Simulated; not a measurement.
The numbers come from plane-wave PAW DFT: PBE, with U_eff = 3.94 eV on Ir d (all-electron-ortho-atomic projectors), collinear spin, 420 eV, 6×6×6 Γ-centred k points, fermi-dirac occupations (width 0.0787 eV). Nothing was relaxed.

Computed maps in the lattice plane spanned by b (left to right, 4.02 Å, 12 points from zero) and c (bottom to top, 4.02 Å, 12 points from zero), 90° apart, at height 0.000 along a. The fields are smooth PAW ones with compensation charges, not the true ones near nuclei.

Valence density. Digits on a logarithmic scale: 0 up to 0.03 e/Å³, each further digit a factor of 1.6, 9 from 1.3 e/Å³ up:
```
999789998799
998668986689
776545554567
986433333468
998532123589
999531113599
998532123589
986433333468
776545554567
998668986689
999789998799
999799999799
```

Problem. The cell is BaIrO3. Which atoms lie within 0.2 Å of this plane, and where (fractions of b and c)?

Solution. Ir at (0.00, 0.00), O at (0.50, 0.00), O at (0.00, 0.50). The whole cell:
```yaml
crystal:
  lattice:
    - [4.01664, 0.00000, 0.00000]
    - [0.00000, 4.01664, 0.00000]
    - [0.00000, 0.00000, 4.01664]
  atoms:
    - { symbol: Ir, position: [0.00000, 0.00000, 0.00000] }
    - { symbol: O, position: [0.50000, 0.00000, 0.00000] }
    - { symbol: O, position: [0.00000, 0.50000, 0.00000] }
    - { symbol: O, position: [0.00000, 0.00000, 0.50000] }
    - { symbol: Ba, position: [0.50000, 0.50000, 0.50000] }
```

No atom carries over 0.3 μB, and the net moment is 0.52 μB a cell; the state need not be the lowest.

Origin: a known structure type with other elements, at an estimated volume, so it need not be a known compound.

Cost: the run behind this (5 atoms in its input) took 71 s of wall time on one thread of Arm Neoverse V1, with a peak memory of 0.6 GiB. The command was `dft run input.yaml --threads 1 --pin off --max-ram 2560MiB --backend cpu --events-out ev --progress --plain --runs-dir out`. The host was shared with other jobs. The program was a development build.
